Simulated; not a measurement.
Relaxing hafnium (fcc)

Theory: DFT, PBE, plane waves (420 eV) with PAW, scalar-relativistic.

k-point mesh 12×12×12, Fermi-Dirac smearing 0.1 eV, no spin polarisation. Cell and atoms relax.

Starting structure:

```yaml
crystal:
  lattice:
    - [0.0, 2.2367213568, 2.2367213568]
    - [2.2367213568, 0.0, 2.2367213568]
    - [2.2367213568, 2.2367213568, 0.0]
  atoms:
    - { symbol: Hf, position: [0.0, 0.0, 0.0] }
hamiltonian:
  xc: pbe
  pseudopotentials:
    kind: paw
    paw:
      Hf: "pseudopotentials/Hf.paw"
basis:
  ecutwfc: 420
  fft_grid_basis: typed
kpoints:
  mp_grid: { grid: [12, 12, 12], shift: [0, 0, 0] }
magnetization:
  spin_polarized: false
scf:
  occupations: { method: fermi_dirac, width: 0.1 }
relax:
  max_steps: 60
  f_tol: 0.01
  cell: {}
```

Q: The pressure at the start is 0.9 GPa. By how much does the volume change?

A: From 22.38 to 22.58 Å³ per atom, 0.9 %. The final cell has a = 4.487 Å.

Q: How much energy does the relaxation gain?

A: 0.5 meV per atom.

Cost: the PBE relaxation behind this needed 8.2 s on one thread of Intel Xeon Platinum 8259CL (Skylake/Cascade Lake). Launch command: `dft run input.yaml --threads 1 --pin off --max-ram 3584MiB --backend cpu --events-out ev --progress --plain --runs-dir out`. The host was shared with other jobs. The program was a development build.
